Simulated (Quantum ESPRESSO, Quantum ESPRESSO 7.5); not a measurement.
# silicene, 1 layer, stepped through biaxial strain

Wanted: a table for silicene, 1 layer against biaxial strain, and what can be fitted to it.

Program: Quantum ESPRESSO 7.5. Level of theory: plane-wave DFT, PBE, GBRV ultrasoft pseudopotentials. Results are calculated unless marked as measured.

### Step 1. Starting point

The cell holds 2 atoms: 2 Si. Its edges and angles: a = 3.870 Å, b = 3.870 Å, c = 15.450 Å, α = 90.0°, β = 90.0°, γ = 120.0°. It derives from Si. Vacuum lies along c.

Set-up: Cell and atoms are first relaxed; each strained cell is then held and the atoms relax in it. A periodic run with 15 Å of vacuum in the starting cell gives the vacuum levels, and bands follow along a path.

Members -2, -1, 0, 1 and 2 took the same steps and show in the table alone.

### Step 2. Variable-cell relaxation of the reference

What the set-up leaves free in this member is relaxed.

The input, ref.relax.in:

```
&control
  prefix = 'ref.relax'
  outdir = './out'
  pseudo_dir = './pseudo'
  nstep = 80
  forc_conv_thr = 0.0004
  calculation = 'vc-relax'
  etot_conv_thr = 1e-06
/
&system
  ibrav = 0
  nat = 2
  ntyp = 1
  ecutwfc = 50
  ecutrho = 250
  occupations = 'smearing'
  smearing = 'fd'
  degauss = 0.004
/
&electrons
  conv_thr = 1e-09
  mixing_beta = 0.4
  electron_maxstep = 120
  mixing_mode = 'plain'
/
&ions
/
&cell
  cell_dofree = '2Dxy'
  press_conv_thr = 0.3
/
ATOMIC_SPECIES
  Si  28.0850  si_pbe_v1.uspp.F.UPF
CELL_PARAMETERS angstrom
  3.87000000000000 0.00000000000000 0.00000000000000
  -1.93500000000000 3.35151831264578 0.00000000000000
  0.00000000000000 0.00000000000000 15.45000000000000
ATOMIC_POSITIONS crystal
  Si  0.666666666700 0.333333333300 0.485436893204
  Si  0.333333333300 0.666666666700 0.514563106796
K_POINTS automatic
  12 12 1 0 0 0
```

Command:

```bash
$ OMP_NUM_THREADS=1 mpirun -n 4 pw.x -nk 4 -in ref.relax.in > ref.relax.out
```

The program printed:

```text
Program PWSCF v.7.5 starts
[citation notice left out]

     Parallel version (MPI & OpenMP), running on       4 processor cores
     Number of MPI processes:                 4
     Threads/MPI process:                     1

     MPI processes distributed on     1 nodes
[...]
Current dimensions of program PWSCF are:
     Max number of different atomic species (ntypx) = 10
     Max number of k-points (npk) =  40000
     Max angular momentum in pseudopotentials (lmaxx) =  4
     Message from routine setup:
     using ibrav=0 with symmetry is DISCOURAGED, use correct ibrav instead

     K-points division:     npool     =       4
     Subspace diagonalization in iterative solution of the eigenvalue problem:
     a serial algorithm will be used

     G-vector sticks info
     --------------------
     sticks:   dense  smooth     PW     G-vecs:    dense   smooth      PW
     Sum         925     745    211                90399    64727   10169

     Using Slab Decomposition

     bravais-lattice index     =            0
     lattice parameter (alat)  =       7.3132  a.u.
     unit-cell volume          =    1352.3143 (a.u.)^3
     number of atoms/cell      =            2
     number of atomic types    =            1
     number of electrons       =         8.00
     number of Kohn-Sham states=            8
     kinetic-energy cutoff     =      50.0000  Ry
     charge density cutoff     =     250.0000  Ry
     scf convergence threshold =      1.0E-09
     mixing beta               =       0.4000
     number of iterations used =            8  plain     mixing
     energy convergence thresh.=      1.0E-06
     force convergence thresh. =      4.0E-04
     press convergence thresh. =      3.0E-01
     Exchange-correlation= SLA  PW   PBE  PBE
                           (   1   4   3   4   0   0   0)
     nstep                     =           80

     celldm(1)=   7.313240  celldm(2)=   0.000000  celldm(3)=   0.000000
     celldm(4)=   0.000000  celldm(5)=   0.000000  celldm(6)=   0.000000

     crystal axes: (cart. coord. in units of alat)
               a(1) = (   1.000000   0.000000   0.000000 )
               a(2) = (  -0.500000   0.866025   0.000000 )
               a(3) = (   0.000000   0.000000   3.992248 )

     reciprocal axes: (cart. coord. in units 2 pi/alat)
               b(1) = (  1.000000  0.577350 -0.000000 )
               b(2) = (  0.000000  1.154701  0.000000 )
               b(3) = (  0.000000 -0.000000  0.250485 )

     PseudoPot. # 1 for Si read from file:
     ./pseudo/si_pbe_v1.uspp.F.UPF
     Pseudo is Ultrasoft + core correction, Zval =  4.0
     Generated by new atomic code, or converted to UPF format
     Using radial grid of  899 points,  6 beta functions with:
                l(1) =   0
                l(2) =   0
                l(3) =   1
                l(4) =   1
                l(5) =   2
                l(6) =   2
     Q(r) pseudized with  8 coefficients,  rinner =    0.900   0.900   0.900
                                                       0.900   0.900

     atomic species   valence    mass     pseudopotential
     Si                4.00    28.08500     Si( 1.00)

     12 Sym. Ops., with inversion, found

   Cartesian axes

     site n.     atom                  positions (alat units)
         1        Si     tau(   1) = (   0.5000000   0.2886751   1.9379845  )
         2        Si     tau(   2) = (  -0.0000000   0.5773503   2.0542636  )

     number of k points=    19  Fermi-Dirac smearing, width (Ry)=  0.0040
                       cart. coord. in units 2pi/alat
        k(    1) = (   0.0000000   0.0000000   0.0000000), wk =   0.0138889
        k(    2) = (   0.0000000   0.0962250   0.0000000), wk =   0.0833333
        k(    3) = (   0.0000000   0.1924501   0.0000000), wk =   0.0833333
        k(    4) = (   0.0000000   0.2886751   0.0000000), wk =   0.0833333
        k(    5) = (   0.0000000   0.3849002   0.0000000), wk =   0.0833333
        k(    6) = (   0.0000000   0.4811252   0.0000000), wk =   0.0833333
        k(    7) = (   0.0000000  -0.5773503   0.0000000), wk =   0.0416667
        k(    8) = (   0.0833333   0.1443376   0.0000000), wk =   0.0833333
        k(    9) = (   0.0833333   0.2405626   0.0000000), wk =   0.1666667
        k(   10) = (   0.0833333   0.3367877   0.0000000), wk =   0.1666667
[...]
k(   19) = (   0.3333333   0.5773503   0.0000000), wk =   0.0277778

     Dense  grid:    90399 G-vectors     FFT dimensions: (  40,  40, 150)

     Smooth grid:    64727 G-vectors     FFT dimensions: (  36,  36, 135)

     Estimated max dynamical RAM per process >     136.59 MB

     Estimated total dynamical RAM >     480.14 MB

     Initial potential from superposition of free atoms

     starting charge       7.9987, renormalised to       8.0000

     negative rho (up, down):  1.006E-04 0.000E+00
     Starting wfcs are    8 randomized atomic wfcs

     total cpu time spent up to now is        1.7 secs

     per-process dynamical memory:    60.6 Mb

     Self-consistent Calculation

     iteration #  1     ecut=    50.00 Ry     beta= 0.40
     Davidson diagonalization with overlap
     ethr =  1.00E-02,  avg # of iterations =  4.3

     Threshold (ethr) on eigenvalues was too large:
     Diagonalizing with lowered threshold

     Davidson diagonalization with overlap
     ethr =  7.70E-04,  avg # of iterations =  1.4

     negative rho (up, down):  9.992E-05 0.000E+00

     total cpu time spent up to now is        3.2 secs

     total energy              =     -19.10054030 Ry
     estimated scf accuracy    <       0.06567888 Ry

     iteration #  2     ecut=    50.00 Ry     beta= 0.40
[...]
negative rho (up, down):  1.140E-04 0.000E+00

[...]
total energy              =     -19.09745660 Ry
     estimated scf accuracy    <       0.01561366 Ry

     iteration #  3     ecut=    50.00 Ry     beta= 0.40
[...]
negative rho (up, down):  1.167E-04 0.000E+00

[...]
total energy              =     -19.09923869 Ry
     estimated scf accuracy    <       0.00064091 Ry

     iteration #  4     ecut=    50.00 Ry     beta= 0.40
[...]
negative rho (up, down):  1.213E-04 0.000E+00

[...]
total energy              =     -19.09932347 Ry
     estimated scf accuracy    <       0.00022492 Ry

     iteration #  5     ecut=    50.00 Ry     beta= 0.40
[...]
negative rho (up, down):  1.235E-04 0.000E+00

[...]
new trust radius        =       0.0007511009 bohr
     new conv_thr            =            1.0E-11 Ry

     new unit-cell volume =   1351.78706 a.u.^3 (   200.31418 Ang^3 )
     density =      0.46563 g/cm^3

CELL_PARAMETERS (angstrom)
   3.869245486   0.000000000   0.000000000
  -1.934622743   3.350864885   0.000000000
   0.000000000   0.000000000  15.450000000

ATOMIC_POSITIONS (crystal)
Si               0.6666666667        0.3333333333        0.4854415826
Si               0.3333333333        0.6666666667        0.5145584174

[...]
NEW-OLD atomic charge density approx. for the potential
     New effective cutoffs (rho, wfc):  250.06   50.02

     negative rho (up, down):  1.285E-04 0.000E+00

     total cpu time spent up to now is       15.0 secs

     per-process dynamical memory:    66.0 Mb

     Self-consistent Calculation

     iteration #  1     ecut=    50.00 Ry     beta= 0.40
     Davidson diagonalization with overlap
     ethr =  1.00E-06,  avg # of iterations =  2.0

     Threshold (ethr) on eigenvalues was too large:
     Diagonalizing with lowered threshold

     Davidson diagonalization with overlap
     ethr =  9.80E-11,  avg # of iterations =  2.3

     negative rho (up, down):  1.285E-04 0.000E+00

     total cpu time spent up to now is       16.2 secs

     total energy              =     -19.09937027 Ry
     estimated scf accuracy    <       0.00000001 Ry

[...]
iteration #  4     ecut=    50.00 Ry     beta= 0.40
[...]
negative rho (up, down):  1.286E-04 0.000E+00

[...]
End of self-consistent calculation

[...]
the Fermi energy is    -2.3838 ev

!    total energy              =     -19.09937027 Ry
     estimated scf accuracy    <          5.0E-12 Ry
     smearing contrib. (-TS)   =      -0.00015493 Ry
     internal energy E=F+TS    =     -19.09921534 Ry

     The total energy is F=E-TS. E is the sum of the following terms:
     one-electron contribution =     -56.44724632 Ry
     hartree contribution      =      29.29524568 Ry
     xc contribution           =      -8.45729192 Ry
     ewald contribution        =      16.51007722 Ry

     convergence has been achieved in   4 iterations

     negative rho (up, down):  1.286E-04 0.000E+00

     Forces acting on atoms (cartesian axes, Ry/au):

     atom    1 type  1   force =     0.00000000    0.00000000    0.00001494
     atom    2 type  1   force =     0.00000000    0.00000000   -0.00001494

     Total force =     0.000021     Total SCF correction =     0.000001

     Computing stress (Cartesian axis) and pressure

     negative rho (up, down):  1.286E-04 0.000E+00
          total   stress  (Ry/bohr**3)                   (kbar)     P=       -0.28
  -0.00000279   0.00000000   0.00000000           -0.41        0.00        0.00
  -0.00000000  -0.00000279   0.00000000           -0.00       -0.41        0.00
   0.00000000   0.00000000  -0.00000007            0.00        0.00       -0.01

     Energy error            =      8.5E-07 Ry
     Gradient error          =      1.5E-05 Ry/Bohr
     Cell gradient error     =      4.1E-01 kbar

     number of scf cycles    =   3
     number of bfgs steps    =   2

     enthalpy           old  =     -19.0993694194 Ry
     enthalpy           new  =     -19.0993702659 Ry

     CASE: enthalpy          _new < enthalpy          _old

     new trust radius        =       0.0011266513 bohr
     new conv_thr            =            1.0E-11 Ry

     new unit-cell volume =   1351.37286 a.u.^3 (   200.25280 Ang^3 )
     density =      0.46577 g/cm^3

CELL_PARAMETERS (angstrom)
   3.868652654   0.000000000   0.000000000
  -1.934326327   3.350351477   0.000000000
   0.000000000   0.000000000  15.450000000

ATOMIC_POSITIONS (crystal)
Si               0.6666666667        0.3333333333        0.4854432642
Si               0.3333333333        0.6666666667        0.5145567358

[...]
NEW-OLD atomic charge density approx. for the potential
     New effective cutoffs (rho, wfc):  250.13   50.03

     negative rho (up, down):  1.291E-04 0.000E+00

     total cpu time spent up to now is       20.0 secs

     per-process dynamical memory:    66.0 Mb

[...]
!    total energy              =     -19.09937129 Ry
[...]
Total force =     0.000040     Total SCF correction =     0.000000
[...]
number of bfgs steps    =   3
[...]
new trust radius        =       0.0016899770 bohr
[...]
!    total energy              =     -19.09937227 Ry
[...]
Total force =     0.000124     Total SCF correction =     0.000000
[...]
Self-consistent Calculation

     iteration #  1     ecut=    50.00 Ry     beta= 0.40
     Davidson diagonalization with overlap
     c_bands:  1 eigenvalues not converged
     ethr =  1.00E-06,  avg # of iterations = 17.7

     negative rho (up, down):  1.007E-04 0.000E+00

     total cpu time spent up to now is       33.6 secs

     total energy              =     -19.10021420 Ry
     estimated scf accuracy    <       0.06809866 Ry

[...]
iteration #  9     ecut=    50.00 Ry     beta= 0.40
[...]
negative rho (up, down):  1.239E-04 0.000E+00

[...]
End of self-consistent calculation

          k = 0.0000 0.0000 0.0000 (  8063 PWs)   bands (ev):

   -13.4743  -5.5455  -3.6544  -3.6544  -0.5189   0.1997   0.5902   0.5902

          k =-0.0000 0.0963 0.0000 (  8067 PWs)   bands (ev):

   -13.3934  -5.4907  -4.2589  -3.7978  -0.1160   0.2543   0.6693   0.8897

          k =-0.0000 0.1926 0.0000 (  8056 PWs)   bands (ev):

   -13.1525  -5.6952  -5.0360  -4.1272  -0.2792   0.3778   1.6816   1.7137

          k =-0.0000 0.2888 0.0000 (  8038 PWs)   bands (ev):

   -12.7581  -6.8671  -4.7725  -4.4856  -0.7111   0.2891   1.9540   2.7784

          k =-0.0000 0.3851 0.0000 (  8056 PWs)   bands (ev):

   -12.2277  -8.0595  -4.7803  -4.2844  -1.0939  -0.3626   2.1347   3.4872

          k =-0.0000 0.4814 0.0000 (  8074 PWs)   bands (ev):

   -11.6232  -9.0779  -4.9688  -3.7272  -1.4334  -1.0856   2.7130   4.2469

[...]
the Fermi energy is    -2.3820 ev

!    total energy              =     -19.09937193 Ry
     estimated scf accuracy    <          2.1E-12 Ry
     smearing contrib. (-TS)   =      -0.00015492 Ry
     internal energy E=F+TS    =     -19.09921701 Ry

     The total energy is F=E-TS. E is the sum of the following terms:
     one-electron contribution =     -56.49102732 Ry
     hartree contribution      =      29.31794607 Ry
     xc contribution           =      -8.45839517 Ry
     ewald contribution        =      16.53225941 Ry

     convergence has been achieved in   9 iterations

     negative rho (up, down):  1.239E-04 0.000E+00

     Forces acting on atoms (cartesian axes, Ry/au):

     atom    1 type  1   force =    -0.00000000   -0.00000000   -0.00008747
     atom    2 type  1   force =     0.00000000    0.00000000    0.00008747

     Total force =     0.000124     Total SCF correction =     0.000000

     Computing stress (Cartesian axis) and pressure

     negative rho (up, down):  1.239E-04 0.000E+00
          total   stress  (Ry/bohr**3)                   (kbar)     P=       -0.10
  -0.00000102   0.00000000   0.00000000           -0.15        0.00        0.00
   0.00000000  -0.00000102   0.00000000            0.00       -0.15        0.00
   0.00000000   0.00000000  -0.00000001            0.00        0.00       -0.00

[...]
=------------------------------------------------------------------------------=
   JOB DONE.
=------------------------------------------------------------------------------=
```

Elapsed: 42 s, on 4 MPI ranks of Intel Xeon Platinum 8488C (Sapphire Rapids), shared host; peak memory 0.65 GiB.

Little changed from the start: no atom moved by 0.005 Å and no cell edge by 0.1 %.

 The last row is no step: it is a fresh SCF in the final cell with a new plane-wave basis, +0 meV from the row before.

Read from the output:

```
free energy             : -259.8602 eV
energy at zero smearing : -259.8591 eV
Fermi energy            : -2.382 eV
```

[end of part 1 of 6]

[Logs are printed without paths, hosts, clocks, repeated set-up lines and the standing remarks that a program may print on its own settings, such as how far it seeks lower states.]

[Hosts, paths, dates, database ids (printed as entryN), source tags and the programs' standing remarks are cut or masked in the printed files.]

[Maps of the electrostatic potential energy from the unnamed code leave out the sawtooth potential of an applied field or a dipole correction, so their vacuum need not be flat; planar profiles and work functions include it.]
